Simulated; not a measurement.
# Cd started on a Ga site in zincblende GaAs, 64 atoms, charge −2

All numbers come from an electronic-structure code (PAW, plane waves, no spin–orbit coupling) at the single k point (¼, ¼, ¼) without its symmetry partners. The atoms were relaxed with PBEsol in a fixed cell; other functionals are single points on those atoms unless said otherwise. The valence top and gap of the host come from its small cell on a dense mesh, with the band extrema sought between the mesh points, lined up by the mean potential, PBEsol gap 0.42 eV, r²SCAN gap 0.99 eV. The charge correction uses an assumed dielectric constant of 12.9.

Relaxed structure:

```yaml
crystal:
  lattice:
    - [11.32000, 0.00000, 0.00000]
    - [0.00000, 11.32000, 0.00000]
    - [0.00000, 0.00000, 11.32000]
  atoms:
    - { symbol: Ga, position: [0.99982, 0.99932, 0.99957] }
    - { symbol: Ga, position: [0.00033, 0.99986, 0.50064] }
    - { symbol: Ga, position: [0.00032, 0.50021, 0.99979] }
    - { symbol: Ga, position: [0.99984, 0.49955, 0.49972] }
    - { symbol: Ga, position: [0.50082, 0.99964, 0.99997] }
    - { symbol: Ga, position: [0.49992, 0.99948, 0.49980] }
    - { symbol: Ga, position: [0.49987, 0.49926, 0.99951] }
    - { symbol: Ga, position: [0.25033, 0.25031, 0.00029] }
    - { symbol: Ga, position: [0.24927, 0.24901, 0.50158] }
    - { symbol: Ga, position: [0.25041, 0.74939, 0.99922] }
    - { symbol: Ga, position: [0.24889, 0.75123, 0.49729] }
    - { symbol: Ga, position: [0.74974, 0.24987, 0.99912] }
    - { symbol: Ga, position: [0.75102, 0.24880, 0.49721] }
    - { symbol: Ga, position: [0.74947, 0.74929, 0.00018] }
    - { symbol: Ga, position: [0.75118, 0.75093, 0.50178] }
    - { symbol: Ga, position: [0.25038, 0.00023, 0.24993] }
    - { symbol: Ga, position: [0.25028, 0.99929, 0.74939] }
    - { symbol: Ga, position: [0.24905, 0.50186, 0.24871] }
    - { symbol: Ga, position: [0.24903, 0.49753, 0.75058] }
    - { symbol: Ga, position: [0.74980, 0.99919, 0.25000] }
    - { symbol: Ga, position: [0.74969, 0.00005, 0.74905] }
    - { symbol: Ga, position: [0.75130, 0.49717, 0.24837] }
    - { symbol: Ga, position: [0.75131, 0.50196, 0.75079] }
    - { symbol: Ga, position: [0.00074, 0.24989, 0.25030] }
    - { symbol: Ga, position: [0.99945, 0.24977, 0.74940] }
    - { symbol: Ga, position: [0.99933, 0.74908, 0.24994] }
    - { symbol: Ga, position: [0.00050, 0.74911, 0.74951] }
    - { symbol: Ga, position: [0.50191, 0.24840, 0.24880] }
    - { symbol: Ga, position: [0.49776, 0.24833, 0.75113] }
    - { symbol: Ga, position: [0.49779, 0.75057, 0.24890] }
    - { symbol: Ga, position: [0.50231, 0.75068, 0.75105] }
    - { symbol: Cd, position: [0.50088, 0.50039, 0.50066] }
    - { symbol: As, position: [0.12542, 0.12511, 0.12500] }
    - { symbol: As, position: [0.12437, 0.12398, 0.62527] }
    - { symbol: As, position: [0.12416, 0.62531, 0.12374] }
    - { symbol: As, position: [0.12627, 0.62492, 0.62468] }
    - { symbol: As, position: [0.62571, 0.12379, 0.12383] }
    - { symbol: As, position: [0.62514, 0.12601, 0.62475] }
    - { symbol: As, position: [0.62504, 0.62464, 0.12590] }
    - { symbol: As, position: [0.63118, 0.63083, 0.63078] }
    - { symbol: As, position: [0.37564, 0.37528, 0.12609] }
    - { symbol: As, position: [0.37021, 0.36946, 0.63038] }
    - { symbol: As, position: [0.37536, 0.87625, 0.12377] }
    - { symbol: As, position: [0.37553, 0.87424, 0.62511] }
    - { symbol: As, position: [0.87699, 0.37459, 0.12357] }
    - { symbol: As, position: [0.87462, 0.37508, 0.62489] }
    - { symbol: As, position: [0.87525, 0.87480, 0.12521] }
    - { symbol: As, position: [0.87663, 0.87597, 0.62531] }
    - { symbol: As, position: [0.37562, 0.12572, 0.37545] }
    - { symbol: As, position: [0.37513, 0.12346, 0.87674] }
    - { symbol: As, position: [0.36988, 0.63013, 0.36996] }
    - { symbol: As, position: [0.37555, 0.62472, 0.87439] }
    - { symbol: As, position: [0.87680, 0.12357, 0.37511] }
    - { symbol: As, position: [0.87525, 0.12491, 0.87496] }
    - { symbol: As, position: [0.87445, 0.62465, 0.37515] }
    - { symbol: As, position: [0.87652, 0.62521, 0.87638] }
    - { symbol: As, position: [0.12625, 0.37548, 0.37534] }
    - { symbol: As, position: [0.12397, 0.37491, 0.87618] }
    - { symbol: As, position: [0.12373, 0.87648, 0.37462] }
    - { symbol: As, position: [0.12549, 0.87494, 0.87496] }
    - { symbol: As, position: [0.63035, 0.36968, 0.36945] }
    - { symbol: As, position: [0.62531, 0.37516, 0.87425] }
    - { symbol: As, position: [0.62519, 0.87433, 0.37517] }
    - { symbol: As, position: [0.62564, 0.87624, 0.87606] }
```

Chemical potentials μ are those of reference phases of the elements at zero temperature by the same functional (the usual solids, diamond for C, grey Sn, and the molecules H2, N2, O2, F2, Cl2, Br2 and S8).

```
functional  E(defect) − E(host) − Σ nμ + q·E_VBM (eV)  monopole (eV)  alignment (eV)  formation energy at E_F = VBM (eV)  moment (μB)              wall time, shared host
    PBEsol                                       2.30           0.56           -0.25                                2.61          0.7  6.2 s on NVIDIA GB200 (relaxation)
    r²SCAN                                       2.93           0.56           -0.24                                3.25          1.0               8.6 s on NVIDIA GB200
```

**Question.** How does the monopole term follow by hand for this cubic cell?

**Answer.** q²·α·e²/(4πε₀)/(2εL) with the Madelung constant α = 2.837 and e²/4πε₀ = 14.40 eV·Å: 4 × 2.837 × 14.40 / (2 × 12.9 × 11.320) = 0.56 eV.

r²SCAN one-electron levels near the gap (the ten most localised at most), from the host's valence top, not corrected for the charge's images:

```tsv
level (eV)	spin	filling	atoms sharing it	element of the atom with most weight
-0.18	down	1.00	35.4	spread
-0.18	down	1.00	35.5	spread
-0.18	up	1.00	35.7	spread
-0.18	up	1.00	35.8	spread
```

The charge may sit partly in a band of the host, at the cell's one k point and not at the band edge; then the formation energy is too high and the charge correction doesn't apply as it stands.

All elements are taken at their own reference at once; growth conditions shift these energies, within the limits that competing phases set.

One k point and a cell of this size can leave errors of several tenths of an eV in such numbers.
